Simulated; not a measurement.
# What DFT gives for Ta₃Sn

```
Ta Sn
1.0
     5.25456    0.00000    0.00000
     0.00000    5.25456    0.00000
     0.00000    0.00000    5.25456
Ta Sn
6 2
Direct
  0.25000 0.00000 0.50000
  0.50000 0.75000 0.00000
  0.75000 0.00000 0.50000
  0.50000 0.25000 0.00000
  0.00000 0.50000 0.75000
  0.00000 0.50000 0.25000
  0.00000 0.00000 0.00000
  0.50000 0.50000 0.50000
```

Level: r2SCAN, no spin polarisation; 500 eV; 7×7×7 Γ-centred mesh; fermi-dirac occupations (width 0.1 eV); the program, fixed geometry.

Q: Is it stable against the elements?

A: -0.08 eV an atom against the elements' usual phases (free molecules for gases, crystals otherwise, with no correction for O₂ or N₂), so it is bound against them; other compounds may still compete. Relaxing would lower it.

Q: How is the charge shared?

A: Bader charges in e: Ta +0.29, Sn -0.88. In the mean Ta gives up most and Sn takes most.

Q: What do density and ELF say about some of the short contacts?

A: Ta–Ta at 2.63 Å: least valence density 0.48 e/Å³ and ELF 0.38 there. Ta–Sn at 2.94 Å: least valence density 0.25 e/Å³ and ELF 0.23 there. These are pseudo-fields; inside the PAW spheres they differ from the all-electron ones.

Q: Is the cell too large or too small?

A: The pressure is 4.5 GPa (compression positive), so with the atoms held at these fractions the cell would first expand.

Q: Is there a gap?

A: It is a metal, with about 8.5 states/eV a cell as the mean within 0.25 eV of the Fermi level, mostly Ta d (86 %).

Origin: a known structure type with other elements, at an estimated volume, so it need not be a known compound. Caveats: many states at the Fermi level without spin polarisation, so a magnetic state may lie lower.

Cost: the run behind this (8 atoms in its input) took 2.1 min on one thread (processor not recorded). The program was a development build.
